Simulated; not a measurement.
Computed with an electronic-structure code, DFT PBE, scalar-relativistic, plane waves, PAW. All cells share a 420 eV cutoff and Γ-centred k meshes spaced at most about 0.3 Å⁻¹ (about 0.25 or finer for metals, 2π included). No spin polarisation in the final relaxations.

Temperature and zero-point effects are left out. All come from trial cells, and lower structures may exist.

Task: These unrelaxed guesses for HfSc2N2 are each relaxed within their symmetry. Order them by the energy at which they end, lowest first.
A.

```cif
data_structure
_symmetry_space_group_name_H-M 'I4/mmm'
_symmetry_Int_Tables_number 139
_cell_length_a 3.9831
_cell_length_b 3.9831
_cell_length_c 9.1101
_cell_angle_alpha 90.000
_cell_angle_beta 90.000
_cell_angle_gamma 90.000
_cell_volume 144.53
loop_
_atom_site_label
_atom_site_type_symbol
_atom_site_symmetry_multiplicity
_atom_site_Wyckoff_symbol
_atom_site_fract_x
_atom_site_fract_y
_atom_site_fract_z
_atom_site_occupancy
Hf1 Hf 2 a 0.00000 0.00000 0.00000 1
Sc1 Sc 4 d 0.00000 0.50000 0.25000 1
N1 N 4 e 0.00000 0.00000 0.37500 1
```

B.

```cif
data_structure
_symmetry_space_group_name_H-M 'P-3m1'
_symmetry_Int_Tables_number 164
_cell_length_a 3.5338
_cell_length_b 3.5338
_cell_length_c 6.1777
_cell_angle_alpha 90.000
_cell_angle_beta 90.000
_cell_angle_gamma 120.000
_cell_volume 66.81
loop_
_atom_site_label
_atom_site_type_symbol
_atom_site_symmetry_multiplicity
_atom_site_Wyckoff_symbol
_atom_site_fract_x
_atom_site_fract_y
_atom_site_fract_z
_atom_site_occupancy
Hf1 Hf 1 a 0.00000 0.00000 0.00000 1
Sc1 Sc 2 d 0.33333 0.66667 0.28400 1
N1 N 2 d 0.33333 0.66667 0.62909 1
```

C.

```cif
data_structure
_symmetry_space_group_name_H-M 'I4/mmm'
_symmetry_Int_Tables_number 139
_cell_length_a 3.8724
_cell_length_b 3.8724
_cell_length_c 9.8605
_cell_angle_alpha 90.000
_cell_angle_beta 90.000
_cell_angle_gamma 90.000
_cell_volume 147.87
loop_
_atom_site_label
_atom_site_type_symbol
_atom_site_symmetry_multiplicity
_atom_site_Wyckoff_symbol
_atom_site_fract_x
_atom_site_fract_y
_atom_site_fract_z
_atom_site_occupancy
Hf1 Hf 2 a 0.00000 0.00000 0.00000 1
Sc1 Sc 4 e 0.50000 0.50000 0.13698 1
N1 N 4 d 0.00000 0.50000 0.25000 1
```

D.

```cif
data_structure
_symmetry_space_group_name_H-M 'I4/mmm'
_symmetry_Int_Tables_number 139
_cell_length_a 5.9843
_cell_length_b 5.9843
_cell_length_c 5.2212
_cell_angle_alpha 90.000
_cell_angle_beta 90.000
_cell_angle_gamma 90.000
_cell_volume 186.98
loop_
_atom_site_label
_atom_site_type_symbol
_atom_site_symmetry_multiplicity
_atom_site_Wyckoff_symbol
_atom_site_fract_x
_atom_site_fract_y
_atom_site_fract_z
_atom_site_occupancy
Hf1 Hf 2 b 0.00000 0.00000 0.50000 1
Sc1 Sc 4 d 0.50000 0.00000 0.25000 1
N1 N 4 e 0.00000 0.00000 0.16979 1
```

Result: B (ends in P-3m1, 0 meV/atom), C (ends in I4/mmm, 149 meV/atom), A (ends in I4/mmm, ThCr2Si2 type, 0.56 eV/atom), D (ends in I4/mmm, 0.84 eV/atom).

Spin–orbit coupling, which can matter for Hf, is left out. A magnetic state wasn't ruled out in cells without spin, among them I4/mmm at 15.0 Å³/atom. Cells relaxed within their symmetry can be saddle points. Some structure types and database cells were kept out of the candidates from the start, so a known form may be missing.

Timing: 4 of the runs behind this (PBE cell relaxation; inputs of 5 atoms) took 63 s to 4.2 min of wall time each, on one thread of Arm Neoverse V2. Launch command: `dft run input.yaml --threads 1 --pin off --max-ram 2560MiB --backend cpu --events-out ev --progress --plain --runs-dir out`. The hosts were shared with other jobs. The program was a development build.
